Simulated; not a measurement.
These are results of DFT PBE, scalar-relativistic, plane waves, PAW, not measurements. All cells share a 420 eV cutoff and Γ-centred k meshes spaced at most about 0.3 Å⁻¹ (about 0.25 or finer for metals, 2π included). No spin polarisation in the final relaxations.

Temperature and zero-point effects are left out. All come from trial cells, and lower structures may exist.

Question: Order these relaxed structures of V3S by energy, lowest first, with the energy over the lowest of them.
A. Space group Im-3m (No. 229), cubic, a = 4.858 Å. V has 2 S at 2.43 Å and 4 V at 2.43 Å; S is surrounded by 6 V at 2.43 Å.
B. Space group Pm-3n (No. 223), cubic, a = 4.600 Å. V has 2 V at 2.30 Å, 4 S at 2.57 Å and 8 V at 2.82 Å; S has 12 V at 2.57 Å.
C. Space group Pm-3m (No. 221), cubic, a = 3.684 Å. Around V lie 4 S at 2.61 Å and 8 V at 2.61 Å; S has 12 V at 2.61 Å.
D. Space group Fm-3m (No. 225), cubic, a = 5.836 Å. Around V on a site of symmetry m-3m lie 8 V at 2.53 Å and 6 S at 2.92 Å; V on a site of symmetry -43m has 4 S at 2.53 Å, 4 V at 2.53 Å and 6 V at 2.92 Å; S is surrounded by 8 V at 2.53 Å and 6 V at 2.92 Å.

Answer: B (0 meV/atom), C (228 meV/atom), D (389 meV/atom), A (718 meV/atom). Forms: B Pm-3n; C Pm-3m; D BiF3 (D0_3) type, Fm-3m; A Im-3m. Counting V atoms around S (those within 1.25 times the shortest such distance or 1.15 times the sum of covalent radii, 1.27 where that leaves under three; a plus sign parts nearer from farther groups): B has S 12; C has S 12; D has S 8+6; A has S 6.

In Pm-3m, Fm-3m, Im-3m an odd number of electrons in the primitive cell allows no gap without spin; a larger cell or a magnetic state could open one. No Hubbard U is applied to the 3d shell of V. Trial moments died out on the coarse mesh in Pm-3n, Pm-3m, Fm-3m and Im-3m; another magnetic start might hold. Cells relaxed within their symmetry can be saddle points. The part of the Crystallography Open Database at hand lists V3S in space group No. 121, which no cell shown has. Some candidate types were left out of the draw beforehand, so a known form may be missing.

Wall-clock times with 4 to 8 atoms in the input, where recorded: PBE single point (4 runs), 9.6 to 23 s each; PBE cell relaxation (4 runs), 49 to 93 s each. They ran on one thread of Intel Xeon at 2.5 GHz (Skylake/Cascade Lake). Launch command: `dft run input.yaml --threads 1 --pin off --max-ram 2560MiB --backend cpu --events-out ev --progress --plain --runs-dir out`. This isn't a like-for-like benchmark. The hosts were shared, so the times are rough. The program was a development build.
